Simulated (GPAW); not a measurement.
Crystal: CuO.

```
Cu O
1.0
     3.17953    0.00000    0.00000
    -1.58977    2.75356    0.00000
     0.00000    0.00000    4.43149
Cu O
2 2
Cartesian
  0.0000 0.0000 0.0000
  0.0000 0.0000 2.2157
  0.0000 1.8357 1.1079
  1.5898 0.9179 3.3236
```

Measurements of this composition are mostly on another form, of space group No. 15.

| Quantity | Value |
| --- | --- |
| Program | GPAW 26.7.0 |
| Task | relaxation of cell and atoms |
| Functional | PBE |
| Potentials or basis | GPAW PAW data sets (gpaw-data 1.2.1) |
| Cutoff | 800 eV |
| Basis | pw |
| k mesh | 6 × 6 × 4 |
| Occupations | fermi-dirac, width 0.05 eV |
| Spin | no spin polarisation |

At the start: pressure 7.6 GPa; volume 9.70 Å³/atom.

**Question.** Where does the relaxation end?

**Answer.** Over 10 steps the energy falls by 186.8 meV/atom and the volume is 9.75 Å³/atom (+0.5 %); space group P6_3/mmc (No. 194, to 0.05 Å).

The path:
```
step  energy change (eV)  largest force (eV/Å)  pressure (GPa)  volume (Å³)
   1              0.0000                0.0000            7.57        38.80
   2             -0.0863                0.0000            6.09        38.99
   3             -0.4589                0.0000           -0.95        40.01
   4             -0.6433                0.0001           -5.91        40.87
   5             -0.6865                0.0001           -7.57        41.13
   6             -0.7031                0.0001           -7.44        41.00
   7             -0.7283                0.0001           -5.61        40.35
   8             -0.7428                0.0000           -2.46        39.50
   9             -0.7467                0.0001           -0.25        39.02
  10             -0.7470                0.0001            0.06        38.98
```

Final structure:
```
CELL_PARAMETERS angstrom
2.96369 0.00000 0.00000
-1.48185 2.56663 0.00000
0.00000 0.00000 5.12451
ATOMIC_POSITIONS crystal
Cu 0.00000 0.00000 0.00000
Cu 0.00000 0.00000 0.50000
O 0.33333 0.66667 0.25001
O 0.66667 0.33333 0.74999
```

Caveat: the k mesh is coarse (spacing up to 0.38 Å⁻¹), so the values aren't converged; with this Cu data set, volumes or pressures lay over 1.5 % or 2 GPa off other programs in two to four cells of ten; the real-space grid changes only in steps as the cell moves; the run has no spin polarisation.

Run time: a run of the PBE cell relaxation behind this (4 atoms in its input) took 5.5 min of wall time on one thread of Arm Neoverse V1. The host was shared, so the time is rough.
